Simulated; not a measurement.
# One structure, 3 elements: Mg3F, Mg3Br, Mg3I

Plane-wave DFT with scalar-relativistic PAW potentials, cutoff 420 eV, Γ-centred meshes chosen by cell and gap, Gaussian smearing with energies taken to zero width. Every cell was relaxed (cell and atoms) in a run of its own, within the symmetry of its start. Functional: PBE.

All members share space group Pm-3n and the same sites; only the element on one set of sites changes (F, Br, I). Members needn't be the stable form of their composition. Energies over the elements, where given, are against the elements' standard states in the same functional (H₂, N₂, O₂ and halogens uncorrected, Hg as a solid). The first member:

Space group Pm-3n (No. 223). a = 5.480 Å, b = 5.480 Å, c = 5.480 Å, α = 90.00°, β = 90.00°, γ = 90.00°
| atom | site | symmetry | x | y | z |
| --- | --- | --- | --- | --- | --- |
| Mg | 6c | -4m.2 | 0.0000 | 0.5000 | 0.2500 |
| F | 2a | m-3. | 0.0000 | 0.0000 | 0.0000 |

```csv
compound,V (Å³/atom),a (Å),energy over elements (eV/atom)
Mg3F,20.57,5.480,-0.530
Mg3I,28.74,6.126,0.119
```

**Question.** Predict the member with Br.

**Answer.** V (Å³/atom) 26.20, a (Å) 5.940, energy over elements (eV/atom) -0.053. Interpolating linearly in period between F and I would give 26.02 Å³/atom (0.7 % too small), with -0.097 eV/atom over the elements. Over the whole series the volume grows at each step down the group; all are metallic on the mesh; binding against the elements weakens. Less electronegative, larger anions gain less from charge transfer and lattice energy, in line with the weaker binding.

Spin-orbit coupling is left out, which matters for the bands of heavy elements. Spin polarisation was left out, and a magnetic state may lie lower.

Cost: 7 timed runs behind this (inputs of 2 to 8 atoms) needed 3.8 to 44 s of wall time each (median 13 s), on one thread of various Arm Neoverse and Intel Xeon processors (where recorded). Launch command of the longest: `dft run input.yaml --threads 1 --pin off --max-ram 2560MiB --backend cpu --events-out ev --progress --plain --runs-dir out`. Some hosts were shared with other jobs. The program was a development build.
